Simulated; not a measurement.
# VP2 in the CdI2-type structure

The computed numbers are results of PBE, scalar-relativistic (collinear spin) in a plane-wave PAW code at 420 eV, 12×12×8 k-mesh, Gaussian smearing of 0.05 eV; PAW files: the program's generated set soft_2.

```
V P
1.0
     3.00201    0.00000    0.00000
    -1.50100    2.59981    0.00000
     0.00000    0.00000    5.21460
V P
1 2
Direct
  0.00000 0.00000 0.00000
  0.33333 0.66667 0.31736
  0.66667 0.33333 0.68264
```

The start was a prototype's sites filled with these elements, not a measured cell.

Magnetic state: non-magnetic, site spin moments none.

The geometry was relaxed with PBE and stays fixed; the gap of the first row includes a band path, the others are on their meshes. A negative pressure means that the level wants a smaller cell.

```json
{"level": "PBE", "k-mesh": "12×12×8", "gap (eV)": "metal", "P (GPa)": "0.0", "rough cost (core-min)": "–"}
{"level": "r²SCAN", "k-mesh": "12×12×8, 500 eV", "gap (eV)": "metal", "P (GPa)": "-1.0", "rough cost (core-min)": "0.8"}
{"level": "PBE with spin–orbit coupling, moments started along [001]", "k-mesh": "12×12×8", "gap (eV)": "metal", "P (GPa)": "0.0", "rough cost (core-min)": "2"}
{"level": "PBEsol", "k-mesh": "12×12×8", "gap (eV)": "metal", "P (GPa)": "-5.4", "rough cost (core-min)": "–"}
```

(1) And under LDA (12×12×8): gap, pressure?

Answer:

(1) Gap zero (metallic), pressure -8.3 GPa.

**Reading the ladder.**

To first order a pressure P at this geometry moves the equilibrium volume by ΔV/V ≈ P/B0, with B0 = 110 GPa from PBE's equation of state: r²SCAN −1.04/110.5 = −0.9 %, about 13.4 Å³/atom; PBEsol −5.39/110.5 = −4.9 %, about 12.9 Å³/atom; LDA −8.31/110.5 = −7.5 %, about 12.5 Å³/atom (from 13.57). These are estimates, not relaxations, and those over 6 % overshoot where the cell shrinks, since it stiffens.

The pressures rise from LDA over PBEsol to PBE. The gradient terms favour an uneven density and so weaken the binding; PBEsol's are smaller than PBE's, and LDA has none.

Pressures are a third of the stress tensor's trace; costs are rough, on shared cores (Arm Neoverse V1).
